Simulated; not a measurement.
Theory: DFT PBE, scalar-relativistic, plane waves, PAW. All cells share a 420 eV cutoff and Γ-centred k meshes spaced at most about 0.3 Å⁻¹ (2π included). Spin is collinear.

Each guess is relaxed in cell and atoms at zero pressure, on a coarse mesh first where it starts far from rest and then on a converged one. The steps can't lower the symmetry of the start, but it can rise. Energies are static (0 K, no zero-point motion).

Two unrelaxed guesses for Al₃CrN₄:

A. (collinear spin from parallel moments)

```
Al Cr N
1.0
     4.63647    0.00000    0.00000
     0.00000    4.63647    0.00000
     0.00000    0.00000    4.63647
Al Cr N
3 1 4
Direct
  0.50000 0.00000 0.50000
  0.00000 0.50000 0.50000
  0.50000 0.50000 0.00000
  0.00000 0.00000 0.00000
  0.50000 0.50000 0.50000
  0.00000 0.50000 0.00000
  0.50000 0.00000 0.00000
  0.00000 0.00000 0.50000
```

B. (collinear spin from parallel moments)

```
Al Cr N
1.0
    -2.31823    2.31823    4.63647
     2.31823   -2.31823    4.63647
     2.31823    2.31823   -4.63647
Al Cr N
3 1 4
Direct
  0.25000 0.75000 0.50000
  0.75000 0.25000 0.50000
  0.50000 0.50000 0.00000
  0.00000 0.00000 0.00000
  0.00000 0.50000 0.50000
  0.75000 0.75000 0.00000
  0.50000 0.00000 0.50000
  0.25000 0.25000 0.00000
```

Question: Do they relax into the same structure? If not, which is lower?

Answer: No. B ends lower, by 7 meV/atom. A: Pm-3m at 12.5 Å³/atom → Pm-3m at 8.6 Å³/atom; B: I4/mmm at 12.5 Å³/atom → I4/mmm at 8.6 Å³/atom. Counting N atoms around Al and Cr (those within 1.25 times the shortest such distance or 1.15 times the sum of covalent radii, 1.27 where that leaves under three), the end of A and the end of B both have Al 6, Cr 6. End of A. Conventional cell: a = 4.105 Å. Al has 6 N at 2.05 Å; around Cr lie 6 N at 2.05 Å; around N on a site of symmetry 4/mmm lie 2 Cr at 2.05 Å and 4 Al at 2.05 Å; 1 more site not described. End of B. Conventional cell: a = 4.110 Å, c = 8.182 Å. Al on a site of symmetry -4m2 is surrounded by 6 N at 2.05–2.06 Å; around Cr lie 6 N at 2.06–2.08 Å; N on a site of symmetry mmm has 4 Al at 2.05–2.06 Å and 2 Cr at 2.06 Å; 2 more sites not described.

Ends held by symmetry can be saddle points. The magnetic state reached may not be the lowest. Some candidate types were left out of the draw beforehand, so a known form may be missing.
